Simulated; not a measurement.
Y2Lu4O9 on the sites of the B-type structure (relaxed group Cm), relaxed with r2SCAN. It is monoclinic, Cm (No. 8); a = 13.810 Å, b = 3.422 Å, c = 8.470 Å, β = 100.2° in the conventional setting, 13.13 Å³ an atom. Y has 7 O at 2.22–2.49 Å; Lu has 7 O at 2.20–2.57 Å; Y has 6 O at 2.19–2.43 Å; Lu has 7 O at 2.19–2.71 Å; Lu has 7 O at 2.19–2.69 Å; Lu has 6 O at 2.14–2.41 Å; O has 3 Lu at 2.20–2.37 Å and 2 Y at 2.43 Å; O has 4 Lu at 2.14–2.21 Å (further sites aren't listed).

```cif
data_structure
_symmetry_space_group_name_H-M 'P 1'
_symmetry_Int_Tables_number 1
_cell_length_a 7.1140
_cell_length_b 7.1140
_cell_length_c 8.4703
_cell_angle_alpha 99.869
_cell_angle_beta 99.869
_cell_angle_gamma 27.835
_cell_volume 197.02
loop_
_atom_site_label
_atom_site_type_symbol
_atom_site_fract_x
_atom_site_fract_y
_atom_site_fract_z
_atom_site_occupancy
Y1 Y 0.36476 0.36476 0.51417 1
Lu1 Lu 0.63489 0.63489 0.48734 1
Y2 Y 0.96614 0.96614 0.18592 1
Lu2 Lu 0.30612 0.30612 0.86185 1
Lu3 Lu 0.69024 0.69024 0.13661 1
Lu4 Lu 0.03168 0.03168 0.81582 1
O1 O 0.87262 0.87262 0.72049 1
O2 O 0.17288 0.17288 0.96836 1
O3 O 0.20787 0.20787 0.62078 1
O4 O 0.53334 0.53334 0.66177 1
O5 O 0.47471 0.47471 0.34843 1
O6 O 0.49889 0.49889 0.99923 1
O7 O 0.82267 0.82267 0.02724 1
O8 O 0.79425 0.79425 0.37030 1
O9 O 0.12896 0.12896 0.28168 1
```

4 runs of a plane-wave code on this cell differ in the functional (and in the settings that go with it). Levels are in eV from each run's valence top; v1 is the last filled band, c1 the first empty one.

Run A, mean stress 0.0 GPa (compression positive):
```tsv
point	v5	v3	v1	c1	c2	c3
Γ	-0.43	-0.21	0.00	4.66	5.19	5.27
C	-0.68	-0.48	-0.21	5.42	5.74	6.07
Y₂	-0.56	-0.39	-0.22	4.46	5.33	5.58
```

Run B, mean stress +0.6 GPa (compression positive):
```tsv
point	v5	v3	v1	c1	c2	c3
Γ	-0.45	-0.23	0.00	5.81	6.38	6.51
C	-0.70	-0.45	-0.22	6.69	7.00	7.34
Y₂	-0.64	-0.46	-0.25	5.64	6.58	6.84
```

Run C, mean stress +0.7 GPa (compression positive):
```tsv
point	v5	v3	v1	c1	c2	c3
Γ	-0.45	-0.24	0.00	6.54	7.13	7.27
C	-0.71	-0.46	-0.22	7.44	7.76	8.10
Y₂	-0.65	-0.47	-0.26	6.39	7.34	7.59
```

Run D, mean stress +3.7 GPa (compression positive):
```tsv
point	v5	v3	v1	c1	c2	c3
Γ	-0.42	-0.19	0.00	4.13	4.68	4.76
C	-0.67	-0.46	-0.19	4.96	5.25	5.56
Y₂	-0.57	-0.41	-0.22	3.97	4.82	5.07
```

Q: Match the runs to PBE, r2SCAN, HSE06, PBE0.

A: A is r2SCAN, B is HSE06, C is PBE0, D is PBE. In order of the gap: PBE 3.97, r2SCAN 4.46, HSE06 5.64, PBE0 6.39 eV. The stress vanishes for r2SCAN, which relaxed the cell.

Values at 0 K without nuclear motion; spin polarisation is off, and the phase may be a hypothetical one.

The runs are scalar-relativistic, without spin-orbit coupling.

The program warns that its thresholds are loose for a hybrid's stress.

The meshes of the hybrids are coarse, so their gaps aren't converged to the digits shown.

Wall time of the runs with 15 atoms in the input: PBE band structure, 18 s; r2SCAN single point, 22 s; r2SCAN relaxation, 69 s; PBE relaxation, 1.7 min; PBE0 single point, 2 min; HSE06 single point, 2.1 min. They ran on one NVIDIA H100 GPU, with 2 threads of AMD EPYC 7R13 (Zen 3). The times give a sense of scale, and aren't a controlled comparison. The hosts were shared, and the program was a development build.
